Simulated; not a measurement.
Tubes are rolled from the relaxed GeS monolayer (P3m1, bond 2.40 Å, gap on the mesh 2.50 eV), with Ge inside where it is buckled; atoms and period are relaxed, and energies count from the flat sheet.

Theory: DFT PBEsol, scalar-relativistic, plane waves, PAW.

Cutoff 420 eV, Gaussian smearing of 0.05 eV, energies at zero smearing, symmetry of each start kept, no spin polarisation.

```
start atoms k mesh excess energy (meV/atom) period (Å) mean diameter (Å) gap on the mesh (eV) highest filled level or Fermi level under vacuum (eV)
(4,4)     16  1×1×14                      82.8       3.615               7.36                  1.98                                                   5.84
(6,0)     24   1×1×8                     171.9       5.827               7.07                  0.82                                                   5.47
```

Cost: 2 runs of about 28 core-minutes in all, on Intel Xeon Platinum 8259CL (Skylake/Cascade Lake) (shared hosts).